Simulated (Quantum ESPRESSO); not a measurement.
# NbW (Fm-3m) in Quantum ESPRESSO: equation of state

How stiff is NbW in PBE, and what volume does it want? The cell is scaled to several volumes.

All numbers are computed with Quantum ESPRESSO 7.5; they aren't measurements. Logs are shortened: lines on timing, memory, paths and dates and some standing lists are left out, and cuts for length are marked.

**1. Starting point**

Symmetry: Fm-3m, No. 225, cubic system. Conventional cell: a = 5.347 Å, b = 5.347 Å, c = 5.347 Å, α = 90.00°, β = 90.00°, γ = 90.00°. Nb (site symmetry m-3m) has 6 W at 2.67 Å as nearest neighbours. W (site symmetry m-3m) is surrounded by 6 Nb at 2.67 Å.

The cell was built by a generator and needn't be a form met in nature.

**2. Single point, PBE, 17.96 Å³/atom**

pw.in

```
&CONTROL
  calculation = 'scf'
  prefix = 'pwscf'
  outdir = './tmp'
  pseudo_dir = './pseudo'
  tprnfor = .true.
  tstress = .true.
  disk_io = 'nowf'
/
&SYSTEM
  ibrav = 0
  nat = 2
  ntyp = 2
  ecutwfc = 55
  ecutrho = 440
  nbnd = 21
  occupations = 'smearing'
  smearing = 'fd'
  degauss = 0.00367493
/
&ELECTRONS
  conv_thr = 4d-10
  electron_maxstep = 120
  mixing_beta = 0.5
/
ATOMIC_SPECIES
Nb    92.9064 Nb.pbe-spn-kjpaw_psl.0.3.0.UPF
W    183.8400 W_pbe_v1.2.uspp.F.UPF
CELL_PARAMETERS angstrom
   0.0000000000    2.6187114400    2.6187114400
   2.6187114400    0.0000000000    2.6187114400
   2.6187114400    2.6187114400    0.0000000000
ATOMIC_POSITIONS crystal
Nb     0.0000000000    0.0000000000    0.0000000000
W      0.5000000000    0.5000000000    0.5000000000
K_POINTS automatic
9 9 9 0 0 0
```

Potentials or basis: SSSP 1.3 efficiency PBE.

Launch:

```console
$ OMP_NUM_THREADS=1 pw.x -in pw.in > pw.out
```

pw.out:

```text
This program is part of the open-source Quantum ESPRESSO suite
     for quantum simulation of materials; please cite
         "P. Giannozzi et al., J. Phys.:Condens. Matter 21 395502 (2009);
         "P. Giannozzi et al., J. Phys.:Condens. Matter 29 465901 (2017);
         "P. Giannozzi et al., J. Chem. Phys. 152 154105 (2020);
     in publications or presentations arising from this work. More details at

     file Nb.pbe-spn-kjpaw_psl.0.3.0.UPF: wavefunction(s)  4S 4P renormalized
     Message from routine setup:
     using ibrav=0 with symmetry is DISCOURAGED, use correct ibrav instead

     G-vector sticks info
     --------------------
     sticks:   dense  smooth     PW     G-vecs:    dense   smooth      PW
     Sum        1495     745    223                37917    13371    2229

     Using Slab Decomposition

     bravais-lattice index     =            0
     lattice parameter (alat)  =       6.9984  a.u.
     unit-cell volume          =     242.3760 (a.u.)^3
     number of atoms/cell      =            2
     number of atomic types    =            2
     number of electrons       =        27.00
     number of Kohn-Sham states=           21
     kinetic-energy cutoff     =      55.0000  Ry
     charge density cutoff     =     440.0000  Ry
     scf convergence threshold =      4.0E-10
     mixing beta               =       0.5000
     number of iterations used =            8  plain     mixing
     Exchange-correlation= SLA  PW   PBE  PBE
                           (   1   4   3   4   0   0   0)

     celldm(1)=   6.998444  celldm(2)=   0.000000  celldm(3)=   0.000000
     celldm(4)=   0.000000  celldm(5)=   0.000000  celldm(6)=   0.000000

     crystal axes: (cart. coord. in units of alat)
               a(1) = (   0.000000   0.707107   0.707107 )
               a(2) = (   0.707107   0.000000   0.707107 )
               a(3) = (   0.707107   0.707107   0.000000 )

     reciprocal axes: (cart. coord. in units 2 pi/alat)
               b(1) = ( -0.707107  0.707107  0.707107 )
               b(2) = (  0.707107 -0.707107  0.707107 )
               b(3) = (  0.707107  0.707107 -0.707107 )

     PseudoPot. # 1 for Nb read from file:
     Nb.pbe-spn-kjpaw_psl.0.3.0.UPF
     Pseudo is Projector augmented-wave + core cor, Zval = 13.0
     Generated using "atomic" code by A. Dal Corso  v.5.0.99 svn rev. 10869
     Shape of augmentation charge: PSQ
     Using radial grid of 1227 points,  6 beta functions with:
                l(1) =   0
                l(2) =   0
                l(3) =   1
                l(4) =   1
                l(5) =   2
                l(6) =   2
     Q(r) pseudized with 0 coefficients

     PseudoPot. # 2 for W  read from file:
     W_pbe_v1.2.uspp.F.UPF
     Pseudo is Ultrasoft + core correction, Zval = 14.0
     Generated by new atomic code, or converted to UPF format
     Using radial grid of  923 points,  8 beta functions with:
                l(1) =   0
                l(2) =   0
                l(3) =   0
                l(4) =   1
                l(5) =   1
                l(6) =   2
                l(7) =   2
                l(8) =   3
     Q(r) pseudized with  6 coefficients,  rinner =    1.350   1.350   1.350
                                                       1.350   1.350   1.350
                                                       1.350

     atomic species   valence    mass     pseudopotential
     Nb               13.00    92.90640     Nb( 1.00)
     W                14.00   183.84000     W ( 1.00)

     48 Sym. Ops., with inversion, found

   Cartesian axes

     site n.     atom                  positions (alat units)
         1        Nb     tau(   1) = (   0.0000000   0.0000000   0.0000000  )
         2        W      tau(   2) = (   0.7071068   0.7071068   0.7071068  )

     number of k points=    35  Fermi-Dirac smearing, width (Ry)=  0.0037
                       cart. coord. in units 2pi/alat
        k(    1) = (   0.0000000   0.0000000   0.0000000), wk =   0.0027435
        k(    2) = (   0.0785674   0.0785674  -0.0785674), wk =   0.0219479
        k(    3) = (   0.1571348   0.1571348  -0.1571348), wk =   0.0219479
        k(    4) = (   0.2357023   0.2357023  -0.2357023), wk =   0.0219479
        k(    5) = (   0.3142697   0.3142697  -0.3142697), wk =   0.0219479
        k(    6) = (   0.1571348   0.0000000  -0.0000000), wk =   0.0164609
[... 27 lines left out ...]
        k(   34) = (  -0.0000000  -0.4714045   0.6285394), wk =   0.0658436
        k(   35) = (  -0.0785674  -0.3928371   0.7071068), wk =   0.0658436

     Dense  grid:    37917 G-vectors     FFT dimensions: (  48,  48,  48)

     Smooth grid:    13371 G-vectors     FFT dimensions: (  36,  36,  36)

     Initial potential from superposition of free atoms

     starting charge      26.8975, renormalised to      27.0000

     negative rho (up, down):  6.144E-02 0.000E+00
     Starting wfcs are   23 randomized atomic wfcs

     Self-consistent Calculation

     iteration #  1     ecut=    55.00 Ry     beta= 0.50
     Davidson diagonalization with overlap
     ethr =  1.00E-02,  avg # of iterations =  3.0

     negative rho (up, down):  6.300E-02 0.000E+00

     total energy              =    -493.11834529 Ry
     estimated scf accuracy    <       0.27949791 Ry

     iteration #  2     ecut=    55.00 Ry     beta= 0.50
     Davidson diagonalization with overlap
     ethr =  1.04E-03,  avg # of iterations =  2.6

     negative rho (up, down):  6.278E-02 0.000E+00

     total energy              =    -493.13405147 Ry
     estimated scf accuracy    <       0.57887681 Ry

     iteration #  3     ecut=    55.00 Ry     beta= 0.50
     Davidson diagonalization with overlap
     ethr =  1.04E-03,  avg # of iterations =  2.3

     negative rho (up, down):  6.400E-02 0.000E+00

     total energy              =    -493.22740292 Ry
     estimated scf accuracy    <       0.01271614 Ry

     iteration #  4     ecut=    55.00 Ry     beta= 0.50
     Davidson diagonalization with overlap
     ethr =  4.71E-05,  avg # of iterations =  2.6

     negative rho (up, down):  6.452E-02 0.000E+00

     total energy              =    -493.22914708 Ry
     estimated scf accuracy    <       0.00037852 Ry

     iteration #  5     ecut=    55.00 Ry     beta= 0.50
     Davidson diagonalization with overlap
     ethr =  1.40E-06,  avg # of iterations =  4.1

     negative rho (up, down):  6.450E-02 0.000E+00

     total energy              =    -493.22921652 Ry
     estimated scf accuracy    <       0.00006336 Ry
[... 10 lines left out ...]
     iteration #  7     ecut=    55.00 Ry     beta= 0.50
     Davidson diagonalization with overlap
     ethr =  2.00E-08,  avg # of iterations =  2.0

     negative rho (up, down):  6.432E-02 0.000E+00

     total energy              =    -493.22923256 Ry
     estimated scf accuracy    <       0.00000015 Ry

     iteration #  8     ecut=    55.00 Ry     beta= 0.50
     Davidson diagonalization with overlap
     ethr =  5.46E-10,  avg # of iterations =  3.5

     negative rho (up, down):  6.431E-02 0.000E+00

     total energy              =    -493.22923263 Ry
     estimated scf accuracy    <          4.2E-09 Ry

     iteration #  9     ecut=    55.00 Ry     beta= 0.50
     Davidson diagonalization with overlap
     ethr =  1.55E-11,  avg # of iterations =  2.9

     negative rho (up, down):  6.430E-02 0.000E+00

     total energy              =    -493.22923263 Ry
     estimated scf accuracy    <          6.6E-10 Ry

     iteration # 10     ecut=    55.00 Ry     beta= 0.50
     Davidson diagonalization with overlap
     ethr =  2.46E-12,  avg # of iterations =  2.0

     negative rho (up, down):  6.431E-02 0.000E+00

     End of self-consistent calculation

          k = 0.0000 0.0000 0.0000 (  1687 PWs)   bands (ev):

   -54.8438 -35.6826 -19.1457 -19.1457 -19.1457 -11.7389 -11.7389 -11.7389
    11.5526  14.9838  14.9838  15.3353  15.3353  15.3353  24.1638  24.1638
    24.1638  26.1466  27.0713  27.0713  31.4960

          k = 0.0786 0.0786-0.0786 (  1684 PWs)   bands (ev):

   -54.8434 -35.6825 -19.1474 -19.1443 -19.1443 -11.7665 -11.7527 -11.7527
    11.8600  15.1951  15.1951  15.3260  15.5374  15.5374  23.7357  23.8655
    23.8655  26.0189  26.0189  26.6835  30.2321

          k = 0.1571 0.1571-0.1571 (  1657 PWs)   bands (ev):

   -54.8423 -35.6823 -19.1518 -19.1407 -19.1407 -11.8356 -11.7878 -11.7878
    12.7293  15.3562  15.8138  15.8138  16.1278  16.1278  22.6763  23.0034
    23.0034  24.0863  24.0863  27.4684  28.3167

          k = 0.2357 0.2357-0.2357 (  1670 PWs)   bands (ev):

   -54.8412 -35.6822 -19.1568 -19.1366 -19.1366 -11.9128 -11.8275 -11.8275
    13.9653  15.4977  16.7851  16.7851  17.0477  17.0477  21.5216  21.7023
    21.7023  22.1630  22.1630  24.8142  30.3190

          k = 0.3143 0.3143-0.3143 (  1679 PWs)   bands (ev):

   -54.8404 -35.6821 -19.1601 -19.1338 -19.1338 -11.9625 -11.8533 -11.8533
    15.0559  15.6656  17.8833  17.8833  18.1224  18.1224  20.2163  20.2163
    20.7293  20.7293  20.8768  22.7805  32.2393

          k = 0.1571 0.0000-0.0000 (  1691 PWs)   bands (ev):

   -54.8433 -35.6824 -19.1518 -19.1518 -19.1354 -11.7994 -11.7416 -11.7416
    11.9422  15.0755  15.0890  15.4421  15.7339  15.7339  23.5239  23.5239
    24.2086  24.7349  26.8545  27.0374  30.9837

          k = 0.2357 0.0786-0.0786 (  1672 PWs)   bands (ev):

   -54.8424 -35.6819 -19.1578 -19.1551 -19.1324 -11.8537 -11.7634 -11.7574
    12.5729  14.9548  15.3958  16.0896  16.2367  16.3178  22.6335  22.7382
    22.9312  23.9375  25.8736  27.9468  29.0568

          k = 0.3143 0.1571-0.1571 (  1665 PWs)   bands (ev):

   -54.8413 -35.6813 -19.1629 -19.1527 -19.1366 -11.9018 -11.8091 -11.7924
    13.6402  15.0804  16.0893  16.9332  17.0393  17.2365  20.9980  21.5795
    21.6821  23.0989  23.8510  26.1673  29.9388
[... 133 lines left out ...]
          k =-0.0786-0.3928 0.5500 (  1672 PWs)   bands (ev):

   -54.8396 -35.6762 -19.2260 -19.1975 -19.1420 -11.8934 -11.8128 -11.7839
    15.0977  15.7313  16.1928  16.7808  18.3799  19.2175  19.6288  20.5305
    22.0818  22.1507  22.6764  23.8507  29.0231

          k =-0.0000-0.3143 0.4714 (  1663 PWs)   bands (ev):

   -54.8399 -35.6777 -19.2137 -19.1798 -19.1383 -11.9077 -11.8415 -11.7651
    14.8576  15.2653  16.4023  17.6743  18.2794  18.4252  19.3861  20.7609
    21.3335  21.7959  22.7382  25.8165  29.0613

          k =-0.0786-0.5500 0.7071 (  1664 PWs)   bands (ev):

   -54.8394 -35.6734 -19.2542 -19.2062 -19.1733 -11.8116 -11.7905 -11.7580
    14.0089  15.1032  16.3870  16.8901  17.6493  20.1588  20.7813  20.8245
    21.4280  23.0758  24.0012  24.6724  27.8013

          k =-0.0000-0.4714 0.6285 (  1668 PWs)   bands (ev):

   -54.8393 -35.6740 -19.2524 -19.2098 -19.1552 -11.8543 -11.7769 -11.7764
    14.4874  15.6385  16.5080  16.6072  17.2750  19.8804  21.0277  21.1526
    21.7518  22.6593  23.1547  23.5156  28.3227

          k =-0.0786-0.3928 0.7071 (  1673 PWs)   bands (ev):

   -54.8394 -35.6747 -19.2332 -19.2276 -19.1404 -11.8828 -11.7862 -11.7680
    15.0643  15.4803  15.9918  16.5049  18.3141  19.6970  20.0665  20.8551
    22.0423  22.5888  22.8363  23.8111  28.4871

     the Fermi energy is    18.7130 ev

!    total energy              =    -493.22923263 Ry
     estimated scf accuracy    <          8.9E-12 Ry
     smearing contrib. (-TS)   =      -0.00053863 Ry
     internal energy E=F+TS    =    -493.22869400 Ry

     The total energy is F=E-TS. E is the sum of the following terms:
     one-electron contribution =     -41.36149199 Ry
     hartree contribution      =      36.04159422 Ry
     xc contribution           =     -70.25428050 Ry
     ewald contribution        =    -209.16194376 Ry
     one-center paw contrib.   =    -208.49257197 Ry

     convergence has been achieved in  10 iterations

     negative rho (up, down):  6.431E-02 0.000E+00

     Forces acting on atoms (cartesian axes, Ry/au):

     atom    1 type  1   force =    -0.00000000   -0.00000000   -0.00000000
     atom    2 type  2   force =    -0.00000000    0.00000000    0.00000000

     Total force =     0.000000     Total SCF correction =     0.000000

     Computing stress (Cartesian axis) and pressure

     negative rho (up, down):  6.431E-02 0.000E+00
          total   stress  (Ry/bohr**3)                   (kbar)     P=      135.44
   0.00092072   0.00000000  -0.00000000          135.44        0.00       -0.00
   0.00000000   0.00092072  -0.00000000            0.00      135.44       -0.00
  -0.00000000  -0.00000000   0.00092072           -0.00       -0.00      135.44

=------------------------------------------------------------------------------=
   JOB DONE.
=------------------------------------------------------------------------------=
```

Wall time 41 s (1 thread of Arm Neoverse V1, shared host); peak memory 0.31 GiB.

What came out:

```
Free energy            : -6710.7256 eV
Pressure               : 13.5 GPa
Band gap on the k mesh : none (metal or under the smearing width)
```

[end of part 1 of 2]
